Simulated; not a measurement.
**RbLaS2 (NaFeO2 type): equation of state**

One table from this session's results is given with a row withheld; the runs are named, their logs left out.

Program: an electronic-structure code. Level of theory: DFT PBEsol, scalar-relativistic, plane waves, PAW. These are calculated values, not measurements.

1 further run of the same task is left out (it didn't finish).

### Starting point

The structure is trigonal, space group R-3m (No. 166). The conventional cell has a = 4.268 Å, b = 4.268 Å, c = 22.621 Å, α = 90.00°, β = 90.00°, γ = 120.00°. Rb (site symmetry -3m) is surrounded by 6 S at 3.35 Å. La (site symmetry -3m) has 6 S at 2.89 Å as nearest neighbours. S (site symmetry 3m) is surrounded by 3 La at 2.89 Å and 3 Rb at 3.35 Å.

As a file:

```xyz
4
Lattice="2.1340 1.2321 7.5404 -2.1340 1.2321 7.5404 0.0000 -2.4641 7.5404" Properties=species:S:1:pos:R:3 pbc="T T T"
Rb    0.0000    0.0000   11.3106
La    0.0000    0.0000    0.0000
S     0.0000    0.0000    6.0393
S     0.0000    0.0000   16.5819
```

This cell comes from an earlier session at PBEsol: 29.738 Å³/atom at 0.00 GPa, on a 8×8×8 mesh.

Volume factors to run: 0.980, 1.020, 0.960, 1.040.

The first run:

Input file input.yaml:

```yaml
crystal:
  lattice:
    - [2.1196723989, 1.2237934301, 7.4897940482]
    - [-2.1196723989, 1.2237934301, 7.4897940482]
    - [0.0, -2.4475868603, 7.4897940482]
  atoms:
    - { symbol: Rb, position: [0.5, 0.5, 0.5] }
    - { symbol: La, position: [0.0, 0.0, 0.0] }
    - { symbol: S, position: [0.2669768682, 0.2669768682, 0.2669768682] }
    - { symbol: S, position: [0.7330231318, 0.7330231318, 0.7330231318] }
basis:
  ecutwfc: 420
  ecutrho_ratio: 4
kpoints:
  mp_grid: { grid: [8, 8, 8] }
hamiltonian:
  xc: pbesol
scf:
  occupations: { method: gaussian, width: 0.05 }
output:
  forces: true
  stress: true
  eigenvalues: true
relax:
  f_tol: 0.01
  max_steps: 40
  cell: { stress_tol: 0.1, fix: [volume] }
```

Among the steps run: Scaling the volume by 0.980; Scaling the volume by 1.020; At 0.960 of the relaxed volume; Scaling the volume by 1.040.

One of the session's tables, all rows but one given; the rest of the session is left out.

It belongs to the step «The fit». 

| volume (Å³/atom) | energy (meV/atom) | pressure (GPa) | gap (eV) |
| --- | --- | --- | --- |
| 28.548 | 6.43 | 1.81 | 2.45 |
| 29.143 | 1.54 | 0.85 | 2.49 |
| 29.738 | 0.00 | 0.00 | 2.52 |
| 30.333 | ? | ? | ? |
| 30.928 | 5.55 | -1.44 | 2.58 |

**Question.** Estimate the row for volume (Å³/atom) = 30.333.

Worked estimate for «energy (meV/atom)». A straight line through the neighbours (29.738, 0.00) and (30.928, 5.55) gives 0.00 + (5.55 − 0.00) × (30.333 − 29.738) / (30.928 − 29.738) = 2.77; a parabola fitted to 3 rows on both sides gives 1.34.

As computed: energy (meV/atom): 1.45; pressure (GPa): -0.76; gap (eV): 2.55. In «energy (meV/atom)» the line misses by +1.32 and the parabola by -0.11.

Wall time of the runs with 4 atoms in the input, where recorded: PBEsol single point, 15 s; PBEsol fixed-volume relaxation (4 runs), 19 to 20 s each. They ran on 4 threads (processor not recorded). The times give a sense of scale, and aren't a controlled comparison. The program was a development build.
